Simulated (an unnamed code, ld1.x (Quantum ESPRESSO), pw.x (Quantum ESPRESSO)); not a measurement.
Equation-of-state test of one PAW potential (zirconium)

```
Element                 : zirconium (Zr)
Generator               : ld1.x (Quantum ESPRESSO) 7.5
Type                    : PAW
Functional              : LDA (PW92)
Relativity              : scalar-relativistic
Frozen core             : [Kr]
Valence charge          : 4
Reference configuration : 4d2 5s1.5 5p0.5
Partial waves           : 5s (bound): rcut 2.95, rcutus 3.30 bohr; 5s channel at 1.2 Ry: rcut 2.95, rcutus 3.30 bohr; 5p (bound): rcut 2.75, rcutus 3.15 bohr; 5p channel at 1.3 Ry: rcut 2.75, rcutus 3.15 bohr; 4d (bound): rcut 1.85, rcutus 2.55 bohr; 4d channel at 0.15 Ry: rcut 1.85, rcutus 2.55 bohr
Local potential         : all-electron potential smoothed inside 3.20 bohr (lloc = -1)
Core correction         : none
Augmentation charge     : BG, radius 1.50 bohr
```

Atomic tests: cutoffs needed: 15 Ry and 18 Ry (the cutoffs (Ry, on a coarse ladder) from which the occupation-weighted sum of valence levels, in a spherical-Bessel basis at the reference potential, stays within 10 and 1 mRy of its value at 400 Ry); ghost test: no extra level below or beside the all-electron valence levels (s, p, d, f tested) (spherical-Bessel basis up to 400 Ry, 20 bohr box); configuration tests: test run stopped at test 5 of 9 (negative rho).

Crystal test: sc Zr in pw.x 7.5, no spin, 12³ k-points, Fermi–Dirac smearing 0.01 Ry, cutoffs 40/320 Ry. The reference is all-electron LAPW (unnamed code) with the same functional, mesh and smearing; V0 and B0 come from Birch–Murnaghan fits to the pressures at five volumes. Errors are pseudo minus all-electron; Δ is the rms difference of the E(V) curves that follow from these fits, minima aligned, over ±6 % about the mean V0. Mesh and smearing are coarse, so the numbers serve the comparison and aren't converged zero-temperature values; the lattice is a test structure that the element need not adopt.

```tsv
V (Å³/atom)	P all-electron (GPa)	P pseudo (GPa)
21.818	3.91	41175.45
22.392	1.66	40041.16
22.966	-0.34	38719.47
23.540	-2.13	37317.49
24.114	-3.72	36314.94
```

All-electron: a0 = 2.838 Å (V0 = 22.86 Å³/atom), B0 = 76.9 GPa.

Pseudopotential: converged, but broken (pressure over 100 GPa off). The pressure does not cross zero within the volumes sampled, so no fit is given. The largest radius (3.30 bohr) exceeds half the bond length (2.69 bohr), so the spheres overlap, which is one possible source of error among others. Atomic configuration tests: test run stopped at test 5 of 9 (negative rho). The logarithmic derivative shows an extra or strongly shifted pseudo pole above the reference energy (p near 1.86 Ry). A pressure error of this size marks a broken potential; the numbers have no physical meaning.

At the middle volume, how do free energy and pressure move when the wave cutoff is lowered (ecutrho held at 320 Ry)?

```tsv
cutoff (Ry)	shift of F (meV/atom)	shift of P (GPa)
18	+16487.7	-879.13
24	+6810.3	-98.15
32	+952.3	-74.82
```

The run at the middle volume (84 k-points, 17 iterations) took about 16 s on one core of a shared host (AMD EPYC 9R14, 192 threads, 1480 GiB, load 90).
